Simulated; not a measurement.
Cu3C: a bulk modulus from differences

The cell was found from a structure generator's guess, not taken from experiment.

Level of theory: DFT PBE, scalar-relativistic, plane waves, PAW. Settings of the last relaxation (4-atom cell): 420 eV, 10×10×10 k points, Gaussian smearing of 0.10 eV, no spin polarisation.

```cif
data_structure
_symmetry_space_group_name_H-M 'P 1'
_symmetry_Int_Tables_number 1
_cell_length_a 3.8376
_cell_length_b 3.8376
_cell_length_c 3.8376
_cell_angle_alpha 90.000
_cell_angle_beta 90.000
_cell_angle_gamma 90.000
_cell_volume 56.52
loop_
_atom_site_label
_atom_site_type_symbol
_atom_site_fract_x
_atom_site_fract_y
_atom_site_fract_z
_atom_site_occupancy
Cu1 Cu 0.50000 0.00000 0.00000 1
Cu2 Cu 0.00000 0.50000 0.00000 1
Cu3 Cu 0.00000 0.00000 0.50000 1
C1 C 0.00000 0.00000 0.00000 1
```

The cell was set to several volumes, with shape and atoms relaxed at each where symmetry leaves them free. Pressure is positive in compression, and energies count from the lowest row. No row has a gap on its mesh.

```tsv
row	V (Å³/atom)	P (GPa)	ΔE (meV/atom)
1	12.434	20.03	93.9
2	12.858	?	?
3	13.282	8.34	20.7
4	13.706	3.81	4.8
5	14.130	-0.01	0.0
6	14.553	-3.24	4.5
7	14.977	-5.96	16.8
8	15.542	-8.95	43.4
```

Question: Find B = −V·ΔP/ΔV from rows 4 and 6 and from rows 1 and 3, and from the two its slope B′ and its value B0 at zero pressure.

Answer: Rows 4 and 6 give −(13.706 + 14.553)/2 × (-3.24 − (3.81))/(14.553 − 13.706) = 117.6 GPa at a mean pressure of 0.28 GPa. Rows 1 and 3 give −(12.434 + 13.282)/2 × (8.34 − (20.03))/(13.282 − 12.434) = 177.3 GPa at a mean pressure of 14.19 GPa. So B′ = (177.3 − 117.6)/(14.19 − (0.28)) = 4.29 and B0 = 117.6 − 4.29 × (0.28) = 116.4 GPa. A third-order Birch–Murnaghan fit to all the energies gives B0 = 117.0 GPa and B′ = 4.6.

Question: Estimate the pressure and energy of row 2.

Answer: From row 5, V0 = 14.130 × (1 + (-0.01)/116.4) = 14.129 Å³/atom. Murnaghan's form P = (B0/B′)·[(V0/V)^B′ − 1] gives (116.4/4.29) × [(14.129/12.858)^4.29 − 1] = 13.52 GPa; the computed pressure is 13.69 GPa, so the estimate is off by -0.17 GPa. The work of compression from row 3, with the mean of the two pressures, gives ΔE = 20.7 + (13.52 + 8.34)/2 × (13.282 − 12.858)/160.2 × 1000 = 49.6 meV/atom (1 eV/Å³ = 160.2 GPa); the computed value is 49.5 meV/atom.

The cell is a metal run without spin; a magnetic state may lie lower. All volumes keep the k mesh of the relaxed cell. A later test with randomly moved atoms came back to the same energy, though modes that don't fit the test's cell weren't probed.

Wall times with 4 atoms in the input, where recorded: PBE single point (7 runs), 5.5 to 7.7 s each; PBE cell relaxation (2 runs), 6.2 to 14 s each. They ran on one thread of Arm Neoverse V1. Launch command: `dft run input.yaml --threads 1 --pin off --max-ram 2560MiB --backend cpu --events-out ev --progress --plain --runs-dir out`. Each time covers all that its run computed. The hosts were shared, and the program was a development build.
